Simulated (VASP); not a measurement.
**Cu2O in VASP: how settings move the PBE single point**

The PBE single point of Cu2O in the antifluorite structure, under -4.0 % strain along z alone is repeated with altered inputs. Which of them can be trusted? This is a trial cell built on a prototype, not taken from a measured structure, and it needn't be the compound's ground state.

Code: VASP 6.6.1. PAW datasets, plane waves. The cell comes from a prototype generator: it can be a known phase or a hypothetical one. Spin polarisation is off (in the reference).

## Step 1: The structure to begin with

The cell comes from an earlier relaxation with r2SCAN in another program, then strained, with the atoms relaxed again. Some of the altered inputs switch spin polarisation on.

It is tetragonal, I4/mmm (No. 139); a = 3.601 Å, c = 4.889 Å in the conventional setting, 10.57 Å³ an atom. Around O lie 8 Cu at 2.18 Å; around Cu lie 4 O at 2.18 Å and 2 Cu at 2.44 Å.

As a file:

```
CELL_PARAMETERS angstrom
0.00000 2.54655 2.44468
2.54655 0.00000 2.44468
2.54655 2.54655 0.00000
ATOMIC_POSITIONS crystal
O 0.00000 0.00000 0.00000
Cu 0.25000 0.25000 0.25000
Cu 0.75000 0.75000 0.75000
```

## Step 2: Reference

The input, INCAR:

```
ENCUT = 520.000000
SIGMA = 0.020000
EDIFF = 1.00e-07
GGA = PE
PREC = Accurate
IBRION = -1
ISIF = 2
ISMEAR = -1
NBANDS = 21
NELM = 120
NSW = 0
LASPH = .TRUE.
LCHARG = .TRUE.
LELF = .TRUE.
LWAVE = .FALSE.
LREAL = .FALSE.
```

The input, KPOINTS:

```
KPOINTS created by Atomic Simulation Environment
0
Gamma
8 8 8
0 0 0
```

The input, POSCAR:

```
O  Cu
 1.0000000000000000
     0.0000000000000000    2.5465465617000000    2.4446846993000002
     2.5465465617000000    0.0000000000000000    2.4446846993000002
     2.5465465617000000    2.5465465617000000    0.0000000000000000
 O   Cu
   1   2
Cartesian
  0.0000000000000000  0.0000000000000000  0.0000000000000000
  1.2732732808499998  1.2732732808499998  1.2223423496499999
  3.8198198425500007  3.8198198425500007  3.6670270489500005
```

A file KPOINTS_OPT adds named points for the levels; it doesn't enter the self-consistent loop.

Potentials: the recommended PBE PAW datasets, 28 valence electrons.

Command:

```console
$ mpirun -np 1 vasp_std
```

## Step 3: Try 1

The input, INCAR:

```
ENCUT = 520.000000
SIGMA = 0.020000
EDIFF = 1.00e-07
PREC = Accurate
IBRION = -1
ISIF = 2
ISMEAR = -1
NBANDS = 21
NELM = 120
NSW = 0
LASPH = .TRUE.
LCHARG = .FALSE.
LWAVE = .FALSE.
LREAL = .FALSE.
METAGGA = RTPSS
NELMDL = -8
```

KPOINTS is that of step 2.

POSCAR is that of step 2.

## Step 4: Try 2

The input, INCAR:

```
ENCUT = 520.000000
SIGMA = 0.020000
EDIFF = 1.00e-07
GGA = PE
PREC = Accurate
IBRION = -1
ISIF = 2
ISMEAR = -1
NBANDS = 21
NSW = 0
LASPH = .TRUE.
LCHARG = .FALSE.
LWAVE = .FALSE.
LREAL = .FALSE.
ADDGRID = .TRUE.
LDAU = .TRUE.
LDAUTYPE = 2
LDAUL = -1 2
LDAUU = 0 6.0
LDAUJ = 0 0
LMAXMIX = 4
NELM = 90
```

KPOINTS is that of step 2.

POSCAR is that of step 2.

## Step 5: Try 3

The input, INCAR:

```
ENCUT = 520.000000
SIGMA = 0.020000
EDIFF = 1.00e-07
PREC = Accurate
IBRION = -1
ISIF = 2
ISMEAR = -1
NBANDS = 21
NSW = 0
LASPH = .TRUE.
LCHARG = .FALSE.
LWAVE = .FALSE.
LREAL = .FALSE.
ISPIN = 2
MAGMOM = 2 2 -2
METAGGA = MBJ
NELM = 55
```

KPOINTS is that of step 2.

POSCAR is that of step 2.

Q: Predict the outcome of this session. Wanted: for each run, changed; ending; energy change; pressure; electronic steps; usable.

The runs gave:

| run | changed | ending | energy change (meV/atom) | pressure (GPa) | gap on the mesh (eV; negative: overlap) | electronic steps | time | usable |
| --- | --- | --- | --- | --- | --- | --- | --- | --- |
| ref. | – | converged | 0 | 12.8 | -0.09 | 16 | 51 s | yes |
| 1 | METAGGA = RTPSS, NELMDL = -8 | converged | – | 5.4 | -0.16 | 23 | 4.8 min | yes |
| 2 | ADDGRID = .TRUE., LDAU = .TRUE., LDAUTYPE = 2, LDAUL = -1 2, LDAUU = 0 6.0, LDAUJ = 0 0, LMAXMIX = 4, NELM = 90 | converged | – | 7.2 | 0.06 | 14 | 65 s | yes |
| 3 | ISPIN = 2, MAGMOM = 2 2 -2, METAGGA = MBJ, NELM = 55 | not converged | – | – | – | 55 | 8.2 min | no |

**Reading.** Of 3 altered inputs, 1 gave no result, 2 gave usable results.

Timing: 4 timed runs behind this (inputs of 3 atoms; 1 unconverged or failed) lasted 51 s to 8.2 min of wall time each, on one MPI rank of Intel Xeon Platinum 8488C. For example: PBE single point, 51 s. The hosts were shared with other jobs, which can slow a run.
